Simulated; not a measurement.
An ordered 8-atom cell of GaB3Sb4 on the zincblende lattice (Amm2): a single-point calculation (HSE06). The cell was relaxed beforehand with r2SCAN.

Input (YAML):
```yaml
crystal:
  lattice:
    - [3.8580887056, 0.0, 0.0]
    - [0.0, 3.8854708544, 5.508858035]
    - [0.0, -3.8854708544, 5.508858035]
  atoms:
    - { symbol: B, position: [0.0, -0.001665482, -0.001665482] }
    - { symbol: B, position: [0.5, -0.0018176408, 0.5030008804] }
    - { symbol: B, position: [0.5, 0.5030008804, -0.0018176408] }
    - { symbol: Ga, position: [0.0, 0.4985276905, 0.4985276905] }
    - { symbol: Sb, position: [0.5, 0.1243620906, 0.1243620906] }
    - { symbol: Sb, position: [0.0, 0.1025297269, 0.6332472616] }
    - { symbol: Sb, position: [0.0, 0.6332472616, 0.1025297269] }
    - { symbol: Sb, position: [0.5, 0.6418154727, 0.6418154727] }
kpoints:
  mp_grid: { grid: [4, 2, 2] }
  band_path:
    path:
      - [0.0, 0.0, 0.0]
      - [0.0, 0.5, 0.5]
      - [0.0, 0.6256332863, 0.3743667137]
      - [0.0, 0.3743667137, -0.3743667137]
      - [0.5, 0.0, 0.0]
      - [0.5, 0.3743667137, -0.3743667137]
      - [0.5, 0.6256332863, 0.3743667137]
      - [0.5, 0.5, 0.5]
      - [0.0, 0.5, 0.0]
    npoints: 1
hamiltonian:
  xc: hse06
scf:
  occupations: { method: fermi_dirac, width: 0.02 }
  n_extra_bands: 6
output:
  forces: true
  stress: true
  eigenvalues: true
```

Command: `dft run input.yaml --threads 4 --pin off --max-ram 6451MiB --backend cpu --events-out ev --progress --plain --runs-dir out`.

Task: It ran on 4 threads of Arm Neoverse V2 (shared host), load about 0.8 per core. About how long did it take, and how much host memory at the peak?

Result: About 96 s, with a peak of 1.7 GiB.

The log, with set-up remarks and timings taken out:
```
Functional definition: HSE06
Crystal: 8 atoms, lattice volume = 165.161 Å³
Basis set: ecut = 420 eV, 3235 PW (Γ)
Bands: 47, of which v1, the nominal top of the filled ones, is band 41 counted from 1 (40 counted from 0)
Symmetry: 4 space group operations
Space group: Amm2 (ITA 38)
k-points: 9 of 16
[warm-up without exact exchange]
SCF iter   1: HF=-30185.315852 eV  Δρ=2.94e-3  dr2=2.85e-2
SCF iter   2: HF=-30185.316327 eV  Δρ=1.88e-3  dr2=1.79e-2
SCF iter   3: HF=-30185.312618 eV  Δρ=9.62e-4  dr2=1.62e-3
SCF iter   4: HF=-30185.312831 eV  Δρ=2.45e-4  dr2=1.19e-4
SCF iter   5: HF=-30185.312865 eV  Δρ=1.10e-4  dr2=3.25e-5
SCF iter   6: HF=-30185.312892 eV  Δρ=8.48e-5  dr2=1.05e-5
SCF iter   7: HF=-30185.312889 eV  Δρ=3.63e-5  dr2=3.03e-6
SCF iter   8: HF=-30185.312890 eV  Δρ=1.15e-5  dr2=4.42e-7
SCF iter   9: HF=-30185.312890 eV  Δρ=3.96e-6  dr2=6.75e-8
SCF iter  10: HF=-30185.312890 eV  Δρ=1.50e-6  dr2=1.03e-8
SCF iter  11: HF=-30185.312890 eV  Δρ=7.55e-7  dr2=2.12e-9
SCF iter  12: HF=-30185.312890 eV  Δρ=2.96e-7  dr2=3.70e-10
SCF 1 converged in 12 iterations: F = -30185.312890 eV  dr2 = 3.70e-10
[exact exchange on]
Exchange kernel: α = 0.2500, screened, ω = 0.2079 Å⁻¹, Wigner–Seitz truncation, v(0) = 1014.9829 eV·Å³, q-mesh 4×2×2
SCF iter   1: HF=-30203.520385 eV  Δρ=8.18e-3  dr2=6.74e-2
SCF iter   2: HF=-30203.495657 eV  Δρ=2.28e-3  dr2=1.12e-2
SCF iter   3: HF=-30203.492812 eV  Δρ=1.51e-3  dr2=3.99e-3
SCF iter   4: HF=-30203.492843 eV  Δρ=6.64e-4  dr2=3.33e-3
SCF iter   5: HF=-30203.492564 eV  Δρ=1.39e-4  dr2=2.25e-3
SCF iter   6: HF=-30203.520632 eV  Δρ=8.52e-4  dr2=5.86e-4
SCF iter   7: HF=-30203.520442 eV  Δρ=1.23e-4  dr2=8.17e-5
SCF iter   8: HF=-30203.520436 eV  Δρ=4.46e-5  dr2=6.05e-5
SCF iter   9: HF=-30203.520967 eV  Δρ=1.21e-4  dr2=1.80e-5
SCF iter  10: HF=-30203.520962 eV  Δρ=1.23e-5  dr2=2.42e-6
SCF 2 stopped early in 10 iterations: F = -30203.520962 eV  dr2 = 2.42e-6
hybrid outer 1: dexx = +3.207e-2 eV, tail = 1.41e-4 eV
SCF iter   1: HF=-30203.520794 eV  Δρ=4.20e-5  dr2=7.63e-6
SCF iter   2: HF=-30203.520794 eV  Δρ=1.77e-5  dr2=3.19e-6
SCF iter   3: HF=-30203.520858 eV  Δρ=1.57e-5  dr2=7.05e-7
SCF iter   4: HF=-30203.520858 eV  Δρ=4.46e-6  dr2=6.63e-8
SCF iter   5: HF=-30203.520858 eV  Δρ=1.64e-6  dr2=3.67e-8
SCF iter   6: HF=-30203.520858 eV  Δρ=3.09e-6  dr2=1.79e-8
SCF iter   7: HF=-30203.520858 eV  Δρ=6.87e-7  dr2=2.64e-9
SCF iter   8: HF=-30203.520858 eV  Δρ=1.66e-7  dr2=1.57e-9
SCF iter   9: HF=-30203.520858 eV  Δρ=6.63e-7  dr2=7.26e-10
SCF iter  10: HF=-30203.520858 eV  Δρ=3.88e-7  dr2=1.71e-10
SCF 3 converged in 10 iterations: F = -30203.520858 eV  dr2 = 1.71e-10
hybrid outer 2: dexx = +2.470e-6 eV, tail = 3.43e-8 eV, Δε = 3.17e-3 eV, ΔF = 9.37e-3 eV/Å
SCF iter   1: HF=-30203.520858 eV  Δρ=1.51e-6  dr2=2.71e-9
SCF iter   2: HF=-30203.520858 eV  Δρ=6.55e-7  dr2=4.63e-10
SCF 4 converged in 2 iterations: F = -30203.520858 eV  dr2 = 4.63e-10
hybrid outer 3: dexx = +1.695e-9 eV, tail = 1.21e-9 eV, Δε = 5.08e-5 eV, ΔF = 2.23e-4 eV/Å
Free energy (F): -30203.520858 eV
Fermi energy:    10.028195 eV
--- Forces (eV/Å), atoms counted from 1 ---
  atom   1  B       0.00000      0.00000    -0.10210
  atom   2  B       0.00000    -0.01158    -0.07355
  atom   3  B       0.00000      0.01158    -0.07355
  atom   4  Ga      0.00000      0.00000    -0.05736
  atom   5  Sb      0.00000      0.00000      0.06492
  atom   6  Sb      0.00000    -0.10453      0.00824
  atom   7  Sb      0.00000      0.10453      0.00824
  atom   8  Sb      0.00000      0.00000      0.22516
--- Stress (GPa, compression-positive) ---
       -0.211414       0.000000       0.000000
        0.000000      -0.751092       0.000000
        0.000000       0.000000      -1.668637
  P = ⅓ Tr σ = -0.8770 GPa (-8.770 kbar)
```

The file bands.tsv (bands near the Fermi energy, numbered from 0, rounded):
```tsv
# k_distance	band_36	band_37	band_38	band_39	band_40	band_41	band_42	band_43	band_44
# fermi_ev = 10.028194
# [0, 0, 0] at k_distance = 0.000000
# [0, 0.5, 0.5] at k_distance = 0.570280
# [0, 0.6256332863, 0.3743667137] at k_distance = 0.773441
# [0, 0.3743667137, -0.3743667137] at k_distance = 1.471299
# [0.5, 0, 0] at k_distance = 2.485971
# [0.5, 0.3743667137, -0.3743667137] at k_distance = 3.091358
# [0.5, 0.6256332863, 0.3743667137] at k_distance = 3.789216
# [0.5, 0.5, 0.5] at k_distance = 3.992377
# [0, 0.5, 0] at k_distance = 4.945166
# levels_relative_to = fermi_ev
0.000	-2.386	-2.079	-0.621	-0.567	-0.210	0.389	0.827	0.924	1.154
0.570	-3.545	-2.986	-2.862	-2.597	-1.455	0.948	0.965	2.131	2.415
0.773	-3.396	-3.301	-2.803	-2.659	-1.161	1.440	1.613	1.851	2.582
1.471	-3.396	-3.301	-2.803	-2.659	-1.161	1.440	1.613	1.851	2.582
2.486	-5.364	-5.199	-4.826	-2.872	-2.083	2.034	2.759	3.867	4.017
3.091	-4.335	-3.724	-3.031	-2.569	-2.485	0.645	0.883	1.444	1.622
3.789	-4.335	-3.724	-3.031	-2.569	-2.485	0.645	0.883	1.444	1.622
3.992	-4.356	-2.806	-2.301	-2.209	-1.918	0.210	0.583	0.768	1.214
4.945	-3.457	-2.107	-2.084	-1.327	-0.879	1.041	1.385	1.479	2.517
```
In order the rows are Γ, Y, C₀, Σ₀, Z, A₀, E₀, T, S.

The HSE06 gap is indirect, 0.42 eV (Γ to T), below the direct gap of 0.60 eV at Γ. With the atoms held, the mean pressure is -0.9 GPa (compression positive). (The program warns that its thresholds are loose for a hybrid's stress.) The largest force is 0.23 eV/Å.

The calculation is spin-unpolarised, and the structure need not be a phase that has been made.

No spin-orbit coupling is included; it can move band edges with weight on the heavy atoms by tenths of an eV.

The meshes of the hybrids are coarse, so their gaps aren't converged to the digits shown.
